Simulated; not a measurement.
**GdNi: what a change of hamiltonian.xc does**

Computed with a plane-wave PAW code (scalar-relativistic, PAW set soft_2): PBE, collinear spin, 420 eV cutoff, k-mesh 3×3×3. These are the settings of the reference run.

Cell:

```
cell
1.0
     0.0000    0.0000   -8.4417
    -5.6697   -5.1803   -4.2208
    -5.6697    5.1803   -4.2208
Gd Ni
12 12
Direct
  0.8750 0.8610 0.1390
  0.3750 0.8610 0.1390
  0.7083 0.5276 0.8057
  0.2083 0.5276 0.8057
  0.5417 0.1943 0.4724
  0.0417 0.1943 0.4724
  0.6250 0.1390 0.8610
  0.1250 0.1390 0.8610
  0.4583 0.8057 0.5276
  0.9583 0.8057 0.5276
  0.2917 0.4724 0.1943
  0.7917 0.4724 0.1943
  0.8750 0.5715 0.4285
  0.3750 0.5715 0.4285
  0.7083 0.2382 0.0952
  0.2083 0.2382 0.0952
  0.5417 0.9048 0.7618
  0.0417 0.9048 0.7618
  0.6250 0.4285 0.5715
  0.1250 0.4285 0.5715
  0.4583 0.0952 0.2382
  0.9583 0.0952 0.2382
  0.2917 0.7618 0.9048
  0.7917 0.7618 0.9048
```

The reference run of this cell is solved again as a single point with these keys changed:

| key | reference run | changed run |
| --- | --- | --- |
| hamiltonian.xc | pbe | lda |

Does this change matter?



```
               quantity  reference run  changed run
         pressure (GPa)            0.0         -7.7
   largest force (eV/Å)           0.03         0.26
   gap on the mesh (eV)           0.00         0.00
moment of the cell (μB)          86.10        85.50
```

The Hamiltonian isn't the same, so energies aren't compared. It took 21 iterations.

Caveats: the reference run: Gd without a U keeps its half-filled shell, but its 4f levels lie too near the Fermi level; the reference run: open f or d shells may hold a state above the lowest; a single point, atoms not relaxed again.

Cost: 3 timed runs behind this (inputs of 4 to 24 atoms) took 84 s to 2.6 min of wall time each, on 8 threads of Arm Neoverse V1. For example: PBE single point (24 atoms), 1.7 min; PBE cell relaxation (4 atoms), 2.6 min. Launch command: `dft run input.yaml --threads 8 --pin off --max-ram 14336MiB --backend cpu --events-out ev --progress --plain --runs-dir out`. The times give a sense of scale, and aren't a controlled comparison. The hosts were shared, and the program was a development build.
